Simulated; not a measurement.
NbW:

```
Nb W
1.0
     0.00000    2.67934    2.67934
     2.67934    0.00000    2.67934
     2.67934    2.67934    0.00000
Nb W
1 1
Direct
  0.00000 0.00000 0.00000
  0.50000 0.50000 0.50000
```

The cell was built by a generator and needn't be a form met in nature.

* Program: an electronic-structure code
* Task: relaxation of cell and atoms
* Functional: PBEsol
* Dispersion: D3(BJ)-ATM
* Potentials or basis: built-in PAW
* Cutoff: 420 eV (not typed: the program's choice for these potentials)
* k mesh: 9 × 9 × 9
* Occupations: fermi-dirac, width 0.05 eV
* Spin: no spin polarisation

At the start: volume 19.23 Å³/atom.

Question: How do energy, volume and symmetry change on relaxing?

Answer: It ends after 5 steps and the volume is 18.09 Å³/atom (-6.0 %); space group Fm-3m (No. 225, to 0.05 Å).

The path:
```tsv
step	energy change (eV)	largest force (eV/Å)	volume (Å³)
1	0.0000	0.0000	38.47
2	-0.0791	0.0000	36.48
3	-0.0806	0.0000	36.15
4	-0.0806	0.0000	36.18
5	-0.0802	0.0000	36.18
```

Final structure:
```yaml
crystal:
  lattice:
    - [0.00000, 2.62511, 2.62511]
    - [2.62511, 0.00000, 2.62511]
    - [2.62511, 2.62511, 0.00000]
  atoms:
    - { symbol: Nb, position: [0.00000, 0.00000, 0.00000] }
    - { symbol: W, position: [0.50000, 0.50000, 0.50000] }
```

Caveat: the plane-wave basis is chosen anew once the cell has moved, so the energies of steps on either side of that aren't comparable; pairwise dispersion overbinds metals, which lowers pressure and volume; the PAW data sets come from PBE, with cores solved anew for the run's functional, which leaves a small shift of forces and pressure.

Timing: the run behind this (2 atoms in its input) took 5.3 s of wall time on 2 threads of Arm Neoverse V2, with a peak memory of 0.33 GiB. The command was `dft run input.yaml --threads 2 --pin off --max-ram 5632MiB --backend cpu --events-out ev --progress --plain --runs-dir out`. The host was shared, and the program was a development build.
